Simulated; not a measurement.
Input

```yaml
crystal:
  lattice:
    - [0.0, 2.1504327521, 2.1504327521]
    - [2.1504327521, 0.0, 2.1504327521]
    - [2.1504327521, 2.1504327521, 0.0]
  atoms:
    - { symbol: Ta, position: [0.0, 0.0, 0.0] }
hamiltonian:
  xc: lda
  pseudopotentials:
    kind: paw
    paw:
      Ta: "pseudopotentials/Ta.paw"
basis:
  ecutwfc: 420
  fft_grid_basis: typed
kpoints:
  mp_grid: { grid: [15, 15, 15], shift: [0, 0, 0] }
magnetization:
  spin_polarized: false
scf:
  occupations: { method: fermi_dirac, width: 0.1 }
  lower_state_search: "off"
output:
  stress: true
```

Output

```
Warning: the record states the generating functional pbe (its physics header spells it `PBE`), which answers neither for hamiltonian.xc's functional nor for the lda family's — results may be inconsistent (PPs are generated against a specific XC)
Engine: dft, aarch64-unknown-linux-gnu
Pseudopotentials: kind: paw
Pseudopotential: Ta, paw, valence charge 13, recommended cutoff 420 eV (normal) 
Functional definition: SPW92
  exchange = slater_x
  correlation = pw_c
Crystal: 1 atoms, lattice volume = 19.889 Å³
Basis set: ecut = 420 eV, 387 PW (Γ)
Bands: 11, of which v1, the nominal top of the filled ones, is band 7 counted from 1 (6 counted from 0)
Symmetry: 48 space group operations
Space group: Fm-3m (ITA 225), of the structure as read, at distance tolerance 2.7e-5 Å
k-points: 120 of 3375
Non-local potential: Ta, projectors of the file, l = 0: 3, l = 1: 2, l = 2: 2, l = 3: 1
PAW form: soft (Blöchl's): semilocal exchange-correlation on the pseudo side does not see the compensation charge
PAW frozen core: Ta, regenerated for the run's functional, and the local potential with it (the file was generated under x = pbe(κ = 0.804, μ = 0.2195149727645171), c = pbe(β = 0.06672455060314922))
PAW one-centre angular grid: Ta, 590 points (default); XC on 64 Gauss nodes
Initial density: superposition of atomic densities (neutral atoms: chi_scale 0, normalization atom), corrected by the library's trained network
Initial wavefunctions: pseudopotential atomic-orbital guess
Functional: x = slater, c = lda
SCF iter   1: F=—  HF=-9682.199366 eV  |F-HF|=—  |Δ(HF+E_count)|=         —  Δρ=3.71e-3  dr2=1.38e-3  ethr=1.77e-3  ⟨swp⟩=5.1  Hψ=7422  notcnv=0
SCF iter   2: F=—  HF=-9682.199265 eV  |F-HF|=—  |Δ(HF+E_count)|=   1.01e-4  Δρ=2.18e-3  dr2=4.76e-4  ethr=1.06e-5  ⟨swp⟩=2.0  Hψ=2569  notcnv=0
SCF iter   3: F=—  HF=-9682.199311 eV  |F-HF|=—  |Δ(HF+E_count)|=   4.61e-5  Δρ=3.55e-4  dr2=1.16e-5  ethr=3.66e-6  ⟨swp⟩=2.4  Hψ=1758  notcnv=0
SCF iter   4: F=—  HF=-9682.199306 eV  |F-HF|=—  |Δ(HF+E_count)|=   5.02e-6  Δρ=1.65e-4  dr2=2.00e-6  ethr=8.95e-8  ⟨swp⟩=1.2  Hψ=1400  notcnv=0
iter 5 did not close the SCF: its close was put off for the readings that it lacked (scf_convergence_deferred on its scf_iter line)
SCF iter   5: F=-9682.199305 eV  HF=-9682.199305 eV  |F-HF|=3.68e-8  |Δ(HF+E_count)|=   7.75e-7  Δρ=1.87e-5  dr2=5.40e-8  ethr=1.54e-8  ⟨swp⟩=2.4  Hψ=1878  notcnv=0
SCF iter   6: F=-9682.199305 eV  HF=-9682.199305 eV  |F-HF|=5.24e-9  |Δ(HF+E_count)|=   1.66e-8  Δρ=1.13e-5  dr2=9.55e-9  ethr=4.16e-10  ⟨swp⟩=2.1  Hψ=4475  notcnv=0
SCF 1 converged in 6 iterations: F = -9682.199305 eV  dr2 = 9.55e-9
SCF converged after 6 iterations
Free energy (F): -9682.199305 eV
Harris-Foulkes:  -9682.199305 eV  (|F-HF|=5.24e-9)
Internal energy: -9682.153050 eV  (E = F + TS)
E sigma→0 (E₀):  -9682.176177 eV
Entropy (-TS):   -0.046255 eV (-46.255 meV/atom)
Fermi energy:    16.635483 eV
--- Per-component energies (eV) ---
  E_band       = -134.747027
  E_kinetic    = 362.893237
  E_local      = -610.221690  (includes V_loc(G=0)·N_el)
  E_nonlocal   = 19.326757
  E_hartree    = 206.315228
  E_xc         = -215.436013
  E_vxc        = -202.284145  (∫ρ·V_xc dr)
  E_paw        = -8148.173299  (= ΣΔE_a)
  E_vpaw       = -117.092815  (= ΣTr[D̂ρ^β])
  E_aug_tail   = 0.000145  (compensation charges beyond the density's cutoff)
  E_ewald      = -1297.116317
  E_core_change = 0.258903  (= ΣΔE_core)
  E_smearing   = -0.046255  (= −TS)
  E_closure    = 0.000000  (closes the sum)
  Σ components = -9682.199305   (vs F -9682.199305, Δ=0.00e0)
--- Stress (GPa, compression-positive) ---
      -19.189803       0.000000       0.000000
        0.000000     -19.189803      -0.000000
       -0.000000      -0.000000     -19.189803
  P = ⅓ Tr σ = -19.1898 GPa (-191.898 kbar)
```

Launched by

```sh
dft run input.yaml --threads 2 --pin off --max-ram 5120MiB --backend cpu --events-out ev --progress --plain --runs-dir out
```

On 2 threads of Arm Neoverse V2 (shared host) this took about 0.77 s of wall time and 1.3 s of CPU time.
